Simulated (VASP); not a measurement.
# C₂H₆: molecular dynamics at constant energy

C₂H₆, molecule in box, 8 atoms in the cell. PBE, molecular dynamics; PAW potentials C, H (PBE set).

Ensemble: NVE; Starting temperature (K): 1000; Hydrogen mass (amu): natural.

## Input

INCAR:
```
SYSTEM = H3C
GGA = PE
PREC = Normal
ENCUT = 400
EDIFF = 1E-6
NELMIN = 4
NELM = 60
ALGO = Normal
LREAL = Auto
LASPH = .TRUE.
ISMEAR = 0
SIGMA = 0.05
ISYM = 0
LWAVE = .FALSE.
LCHARG = .FALSE.
IBRION = 0
NSW = 160
POTIM = 0.25
TEBEG = 1000
MDALGO = 1
ANDERSEN_PROB = 0.0
ISIF = 0
RANDOM_SEED = 62223 0 0
NCORE = 4
```

KPOINTS:
```
k-points
0
Gamma
  1 1 1
```

POSCAR:
```
H3C
1.0
   12.0000000000      0.0000000000      0.0000000000
    0.0000000000     12.0000000000      0.0000000000
    0.0000000000      0.0000000000     12.0000000000
C H
2 6
Direct
    0.4738500000      0.5127625000      0.4467916700
    0.5283166700      0.4907291700      0.5588750000
    0.5069583300      0.4576125000      0.3823416700
    0.3838250000      0.4996041700      0.4504166700
    0.4878666700      0.5984291700      0.4193000000
    0.4952166700      0.5458791700      0.6233250000
    0.6183416700      0.5038791700      0.5552416700
    0.5142916700      0.4050708300      0.5863750000
```

Commands:
```
cat potpaw_PBE.64/C/POTCAR potpaw_PBE.64/H/POTCAR > POTCAR
mpirun -np 4 vasp_gam > vasp.out
```

## Result

- Spread of the conserved energy (meV/atom): 0.19
- Rise of the mean potential energy above the start (meV/atom): 50.1
- Mean temperature (K): 555
- Electronic steps per ionic step after the first: 4.6

Course of the run:

| Time (fs) | Temperature (K) | Potential energy less the first (meV/atom) | Conserved energy less the first (meV/atom) |
|---|---|---|---|
| 0 | 997 | 0.0 | 0.00 |
| 3 | 526 | 53.4 | 0.16 |
| 6 | 375 | 70.4 | 0.13 |
| 9 | 480 | 58.5 | 0.16 |
| 12 | 845 | 17.3 | 0.05 |
| 16 | 590 | 46.1 | 0.07 |
| 18 | 275 | 81.7 | 0.17 |
| 22 | 693 | 34.4 | 0.06 |
| 25 | 565 | 49.0 | 0.16 |
| 28 | 551 | 50.4 | 0.06 |
| 31 | 305 | 78.4 | 0.17 |
| 34 | 741 | 28.9 | 0.01 |
| 37 | 499 | 56.4 | 0.13 |
| 40 | 442 | 62.9 | 0.09 |

The mean temperature lies below the starting 1000 K, since the atoms start on their sites and part of their kinetic energy turns into potential energy.

REPORT:
```
MDALGO =   1
         ANDERSEN_PROB =  0.00000000
               SCALING =       0
                 CNEXP =     9.000   14.000
           RANDOM_SEED =             62223                0                0

   original number of atomic DOF:         21
   number of independent constraints:      0
   number of active DOF:                  21

========================================
         MD step No.       1
========================================

  Atomic velocities initialized by STEP_tb

  >Energies
                    E_tot             E_pot             E_kin               EPS                ES
   e_b>   -0.39590488E+02   -0.40492307E+02    0.90181924E+00    0.00000000E+00    0.00000000E+00

  >Temperature
               T_sim     T_inst
   tmprt>   1000.000    996.678

  >Thermostat, num. of collisions:                0

           RANDOM_SEED =             62223               96                0

[... steps left out ...]

========================================
         MD step No.     160
========================================

  >Energies
                    E_tot             E_pot             E_kin               EPS                ES
   e_b>   -0.39589761E+02   -0.39989434E+02    0.39967314E+00    0.00000000E+00    0.00000000E+00

  >Temperature
               T_sim     T_inst
   tmprt>   1000.000    441.713

  >Thermostat, num. of collisions:                0

           RANDOM_SEED =             62223             7728                0
```

OSZICAR:
```
N       E                     dE             d eps       ncg     rms          rms(c)
DAV:   1     0.107257142333E+03    0.10726E+03   -0.31857E+03    32   0.523E+02
DAV:   2    -0.122546406687E+02   -0.11951E+03   -0.11814E+03    40   0.125E+02
DAV:   3    -0.433387615225E+02   -0.31084E+02   -0.30995E+02    32   0.836E+01
DAV:   4    -0.459273027742E+02   -0.25885E+01   -0.25836E+01    32   0.318E+01
DAV:   5    -0.459989087796E+02   -0.71606E-01   -0.71604E-01    28   0.546E+00    0.109E+01
DAV:   6    -0.416091056813E+02    0.43898E+01   -0.86477E+00    24   0.165E+01    0.550E+00
DAV:   7    -0.407222391531E+02    0.88687E+00   -0.26894E+00    28   0.855E+00    0.284E+00
DAV:   8    -0.405033705818E+02    0.21887E+00   -0.39829E-01    24   0.414E+00    0.612E-01
DAV:   9    -0.404876411257E+02    0.15729E-01   -0.44916E-02    32   0.127E+00    0.335E-01
DAV:  10    -0.404840259241E+02    0.36152E-02   -0.15260E-02    24   0.716E-01    0.153E-01
DAV:  11    -0.404707883907E+02    0.13238E-01   -0.74843E-03    24   0.505E-01    0.112E-01
DAV:  12    -0.404774793107E+02   -0.66909E-02   -0.50727E-03    32   0.312E-01    0.107E-01
[... left out ...]
    155 T=   583. E= -.39590231E+02 F= -.40117835E+02 E0= -.40117835E+02  EK= 0.52760E+00 SP= 0.00E+00 SK= 0.00E+00
    159 T=   480. E= -.39589879E+02 F= -.40024200E+02 E0= -.40024200E+02  EK= 0.43432E+00 SP= 0.00E+00 SK= 0.00E+00
[... last step whole ...]
       N       E                     dE             d eps       ncg     rms          rms(c)
DAV:   1    -0.399894285277E+02    0.34770E-01   -0.23094E-03    28   0.530E-01    0.459E-03
DAV:   2    -0.399894333287E+02   -0.48010E-05   -0.44091E-05    28   0.465E-02    0.164E-03
DAV:   3    -0.399894336764E+02   -0.34766E-06   -0.60195E-07    28   0.565E-03    0.103E-03
DAV:   4    -0.399894342288E+02   -0.55243E-06   -0.65242E-08    24   0.224E-03
    160 T=   442. E= -.39589761E+02 F= -.39989434E+02 E0= -.39989434E+02  EK= 0.39967E+00 SP= 0.00E+00 SK= 0.00E+00
```

Limits: 40 fs of 8 atoms are too short for converged averages; so short a run can't show a slow drift of the energy.

VASP 6.6.1 took 173 s on 4 cores (AMD EPYC 9R45 (Zen 5)), a shared host.
